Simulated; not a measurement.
Method: DFT PBE, scalar-relativistic, plane waves, PAW. Cutoff 420 eV, Γ-centred meshes of about 0.25 Å⁻¹ or finer for metals and 0.3 Å⁻¹ for insulators (2π included), Gaussian smearing. No spin polarisation.

These are static total energies at zero pressure.

Two relaxed structures of Li4GeN2:

A.

```cif
data_structure
_symmetry_space_group_name_H-M 'Cm'
_symmetry_Int_Tables_number 8
_cell_length_a 10.5434
_cell_length_b 3.2315
_cell_length_c 5.3891
_cell_angle_alpha 90.000
_cell_angle_beta 114.486
_cell_angle_gamma 90.000
_cell_volume 167.10
loop_
_atom_site_label
_atom_site_type_symbol
_atom_site_symmetry_multiplicity
_atom_site_Wyckoff_symbol
_atom_site_fract_x
_atom_site_fract_y
_atom_site_fract_z
_atom_site_occupancy
Li1 Li 2 a 0.85363 0.00000 0.63551 1
Li2 Li 2 a 0.99450 0.00000 0.38547 1
Li3 Li 2 a 0.95252 0.50000 0.95517 1
Li4 Li 2 a 0.63430 0.00000 0.78812 1
Ge1 Ge 2 a 0.78527 0.50000 0.18883 1
N1 N 2 a 0.83972 0.00000 0.00512 1
N2 N 2 a 0.94006 0.50000 0.54179 1
```

B.

```cif
data_structure
_symmetry_space_group_name_H-M 'Imm2'
_symmetry_Int_Tables_number 44
_cell_length_a 5.3753
_cell_length_b 8.1281
_cell_length_c 4.7666
_cell_angle_alpha 90.000
_cell_angle_beta 90.000
_cell_angle_gamma 90.000
_cell_volume 208.26
loop_
_atom_site_label
_atom_site_type_symbol
_atom_site_symmetry_multiplicity
_atom_site_Wyckoff_symbol
_atom_site_fract_x
_atom_site_fract_y
_atom_site_fract_z
_atom_site_occupancy
Li1 Li 8 e 0.26749 0.68232 0.92841 1
Ge1 Ge 2 a 0.00000 0.00000 0.90351 1
N1 N 4 d 0.00000 0.80691 0.10642 1
```

Question: Which would you expect to be lower, and how large is the difference?

Answer: A is lower, by 47 meV/atom. A has space group Cm (No. 8), 11.9 Å³/atom and a gap of 1.19 eV on its mesh; B has space group Imm2 (No. 44), 14.9 Å³/atom and a gap of 1.06 eV. Counting Ge or Li atoms around N (for each partner element, those within 1.25 times its shortest distance or 1.15 times the sum of covalent radii, where it is the nearest in units of that sum or under 1.3), A has N 7 and B has N 5. The denser one is the lower, and pressure would at first widen the difference. In A, around Li on its first site lie 3 N at 2.02–2.06 Å and 3 Li at 2.28–2.38 Å; Ge has 1 N at 1.93 Å, 2 N at 2.10 Å and 7 Li at 2.56–2.74 Å; N on its first site is surrounded by 5 Li at 1.99–2.09 Å and 2 Ge at 2.10 Å; 4 more sites not described. In B, Li has 2 N at 1.95–1.98 Å; Ge is surrounded by 2 N at 1.84 Å; around N lie 1 Ge at 1.84 Å and 4 Li at 1.95–1.98 Å. Both come from trial cells of a structure search.

Kohn–Sham gaps at this level usually fall short of measured ones. With atoms moved at random, A and B came back.

Wall time of the runs, where recorded: PBE cell relaxation (2 runs, 7 atoms), 55 to 68 s each on one thread; PBE phonon run, 23 min on 3 threads. They ran on Intel Xeon 6975P-C (Granite Rapids). Launch command of the longest: `dft run input.yaml --threads 3 --pin off --max-ram 7680MiB --backend cpu --events-out ev --progress --plain --runs-dir out`. This isn't a like-for-like benchmark. The hosts were shared, and the program was a development build.
